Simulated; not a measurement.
Computed with an electronic-structure code, DFT PBE, scalar-relativistic, plane waves, PAW. Settings: cutoff 420 eV, Γ-centred meshes spaced at most about 0.3 Å⁻¹, and about 0.25 Å⁻¹ or finer for metals (2π included), Gaussian smearing. Spin is collinear in cells that carry moments; the others ran without spin or lost their moments.

Temperature and zero-point effects are left out.

Compare these two cells of Be2CoS4, each relaxed at this level.

A. (parallel moments up to 0.9 μB)

```
CELL_PARAMETERS angstrom
-2.30262 2.30262 4.59721
2.30262 -2.30262 4.59721
2.30262 2.30262 -4.59721
ATOMIC_POSITIONS crystal
Be 0.75000 0.25000 0.50000
Be 0.25000 0.75000 0.50000
Co 0.50000 0.50000 0.00000
S 0.25764 0.25764 0.00000
S 0.74236 0.74236 0.00000
S 0.00000 0.50000 0.50000
S 0.50000 0.00000 0.50000
```

B. (no moments)

```
CELL_PARAMETERS angstrom
3.28956 -4.56515 0.00000
3.28956 4.56515 0.00000
0.00000 0.00000 3.30129
ATOMIC_POSITIONS crystal
Be 0.50000 0.00000 0.50000
Be 0.00000 0.50000 0.50000
Co 0.00000 0.00000 0.00000
S 0.22997 0.22997 0.50000
S 0.77003 0.77003 0.50000
S 0.75404 0.24596 0.00000
S 0.24596 0.75404 0.00000
```

Question: Which form is favoured at zero pressure, and by what margin per atom?

Answer: B is lower, by 141 meV/atom. A has space group I4/mmm (No. 139), 13.9 Å³/atom and no gap on its mesh; B has space group Cmmm (No. 65), 14.2 Å³/atom and no gap. Their magnetic states differ too. In A, Be has 6 S at 2.30 Å; Co is surrounded by 6 S at 2.23–2.30 Å; S on a site of symmetry 4mm is surrounded by 1 Co at 2.23 Å and 4 Be at 2.30 Å; 1 more site not described. In B, around Be lie 6 S at 2.29–2.33 Å; Co has 6 S at 2.24–2.25 Å; S on a site of symmetry 2mm is surrounded by 2 Co at 2.24 Å and 2 Be at 2.29 Å; 1 more site not described. Both come from invented guesses. The lowest form computed isn't among them: it has space group P-3m1 (No. 164), 15.8 Å³/atom and lies 260 meV/atom below the best shown.

In Cmmm an odd number of electrons in the primitive cell allows no gap without spin; a larger cell or a magnetic state could open one. A magnetic state wasn't ruled out in cells without spin, among them Cmmm. No Hubbard U is applied to the 3d shell of Co. The magnetic state reached may not be the lowest. Cells relaxed within their symmetry can be saddle points. Some types were kept out of the candidates beforehand, so the set may lack a known form.
